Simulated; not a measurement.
# SiTe3: from a trial structure to a relaxed crystal

The calculation used an electronic-structure code, DFT PBE, scalar-relativistic, plane waves, PAW. Cutoff 420 eV, Γ-centred k mesh, Gaussian smearing, no spin polarisation in the final step.

The start puts SiTe3 on the BiF3 (D0_3) structure type (Fm-3m, No. 225), with Si in place of Bi, Te in place of F, at a guessed volume.

```
Si Te
1.0
     0.00000    4.01817    4.01817
     4.01817    0.00000    4.01817
     4.01817    4.01817    0.00000
Si Te
1 3
Direct
  0.00000 0.00000 0.00000
  0.50000 0.50000 0.50000
  0.25000 0.25000 0.25000
  0.75000 0.75000 0.75000
```

Cell and atoms relax at zero pressure; the relaxation can't lower the symmetry of the start. After a coarse first stage the cell is made exact in the group found at 0.06 Å.

The zero of energy is the elements' standard structures at the same level; no fitted shifts are applied.

**Question.** Which crystal results?

**Answer.** It keeps Fm-3m (No. 225). The result has the BiF3 (D0_3) structure. Conventional cell: a = 7.446 Å. Si has 8 Te at 3.22 Å and 6 Te at 3.72 Å; around Te on Wyckoff site b (1 atom of the primitive cell) lie 8 Te at 3.22 Å and 6 Si at 3.72 Å; around Te on Wyckoff site c (2 atoms of the primitive cell) lie 4 Si at 3.22 Å, 4 Te at 3.22 Å and 6 Te at 3.72 Å.

```xyz
4
Lattice="0.0000 3.7228 3.7228 3.7228 0.0000 3.7228 3.7228 3.7228 0.0000" Properties=species:S:1:pos:R:3 pbc="T T T"
Si    0.0000    0.0000    0.0000
Te    3.7228    3.7228    3.7228
Te    1.8614    1.8614    1.8614
Te    5.5843    5.5843    5.5843
```

**Question.** What are its volume, energy, density and gap?

**Answer.** The volume per atom is 25.80 Å³ and the density is 6.61 g/cm³. The energy over the elements is 0.50 eV/atom and the gap on the 12×12×12 mesh is 0 eV (a metal).

The final run used a 12×12×12 mesh on its 4-atom cell and 0.10 eV smearing. For metals, differences of a few meV/atom aren't resolved. Spin–orbit coupling is left out. Symmetry constrained the relaxation, so the result can be a saddle point. The steps took roughly 80 core-seconds in all.

Cost: 3 runs of about 1.4 core-minutes in all, on Intel Xeon Platinum 8259CL (Skylake/Cascade Lake) (shared hosts).